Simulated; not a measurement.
An input (plane waves, PAW) for LaSi (FeB-type structure) that has something wrong with it:

```yaml
crystal:
  lattice:
    - [8.4541976744, 0.0, 0.0]
    - [0.0, 4.0106926519, 0.0]
    - [0.0, 0.0, 6.0592952057]
  atoms:
    - { symbol: La, position: [0.8201191987, 0.25, 0.1137525727] }
    - { symbol: La, position: [0.3201191987, 0.25, 0.3862474273] }
    - { symbol: La, position: [0.1798808013, 0.75, 0.8862474273] }
    - { symbol: La, position: [0.6798808013, 0.75, 0.6137525727] }
    - { symbol: Si, position: [-0.0332610645, 0.25, 0.6165985161] }
    - { symbol: Si, position: [0.4667389355, 0.25, 0.8834014839] }
    - { symbol: Si, position: [1.0332610645, 0.75, 0.3834014839] }
    - { symbol: Si, position: [0.5332610645, 0.75, 0.1165985161] }
basis:
  ecutwfc: 420
  ecutrho_ratio: 4
kpoints:
  mp_grid: { grid: [4, 8, 6] }
hamiltonian:
  xc: pbe
scf:
  max_iter: 100
output:
  forces: true
  stress: true
```

Launched as:
```sh
dft run input.yaml --threads 4 --pin off --max-ram 8192MiB --backend cpu --events-out ev --progress --plain --runs-dir out
```

Task: What is wrong with it?

Result: No occupation method. Against the sound input: scf.occupations: {"method": "gaussian", "width": 0.05} → null (the cap on iterations is only a precaution).

What the program printed:

```
Error: YAML parse error: `scf.occupations.method` is required: fixed only where the cell keeps a band gap throughout the run, explicit beside scf.occupations.values (under evaluate: without them), else a smearing such as fermi_dirac (scf.occupations.width is optional; its entry in the input reference gives the default)
```

The input was refused before any iteration. Run time: 0.02 s on 4 threads of Arm Neoverse V1, on a shared host, peak memory 0.022 GiB. The run before the change (PBE, 420 eV, 4×8×6 mesh) gave:

```tsv
run	P (GPa)	gap on the mesh (eV)	cell moment (μB)	largest force component (eV/Å)
sound	0.0	metal	–	0.003
```

The start was a prototype's sites filled with these elements; the Crystallography Open Database holds the compound in this structure.
